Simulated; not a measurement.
## Core-electron binding energies in K2Te

Cell: a structure deposited in the COD whose atoms were relaxed with PBE, the cell held, repeated to a supercell; a hole's nearest image is 8.2 Å away.

```cif
data_K2Te
_symmetry_space_group_name_H-M 'Fm-3m'
_symmetry_Int_Tables_number 225
_cell_length_a 8.1520
_cell_length_b 8.1520
_cell_length_c 8.1520
_cell_angle_alpha 90.000
_cell_angle_beta 90.000
_cell_angle_gamma 90.000
loop_
_atom_site_label
_atom_site_type_symbol
_atom_site_symmetry_multiplicity
_atom_site_Wyckoff_symbol
_atom_site_fract_x
_atom_site_fract_y
_atom_site_fract_z
K1 K 8 c 0.2500 0.2500 0.2500
Te9 Te 4 a 0.0000 0.0000 0.0000
```

One atom of each set is listed.

Computed with an electronic-structure code: DFT, PBE, plane waves and PAW, scalar-relativistic, 420 eV cutoff, Γ-centred 3×3×3 k-points, fixed occupations.

Each value is a total-energy difference between the cell with one core hole and the ground state (ΔSCF), counted from the top of the valence band. The valence electrons get no spin in the cell with the hole, so they can't polarise against the unpaired core electron; that puts absolute values high, by some tenths of an eV and in some cases by about 1 eV. The periodic images are corrected with the calculated ε∞ = 3.48.

**Question.** What binding energies does the calculation give for K 2p, Te 3d?

**Answer.** 

| line | atom | first shell | E_B (eV) | j = l + ½ / j = l − ½ (eV) |
| --- | --- | --- | --- | --- |
| K 2p | 1 | 4 Te at 3.53 Å, 6 K at 4.08 Å | 292.1 | 291.2 / 294.0 |
| Te 3d | 9 | 8 K at 3.53 Å | 570.7 | 566.6 / 576.9 |

For p, d and f shells E_B is the weighted mean of the two lines, whose splitting comes from the free atom's Dirac orbitals.

The program doubts some values: the potential far from the hole hasn't levelled off; the cell is too small to check the potential alignment. Absolute PBE values can be off by an eV or more, and the 3d and 4f lines of heavy atoms by several eV. Multiplets, satellites and widths aren't calculated.

Time and hardware: the run behind this (12 atoms in its input) needed 29 s on one thread of Intel Xeon 6975P-C (Granite Rapids). Command: `dft run input.yaml --threads 1 --pin off --max-ram 2560MiB --backend cpu --events-out ev --progress --plain --runs-dir out`. The host was shared, so the time is rough. The program was a development build.
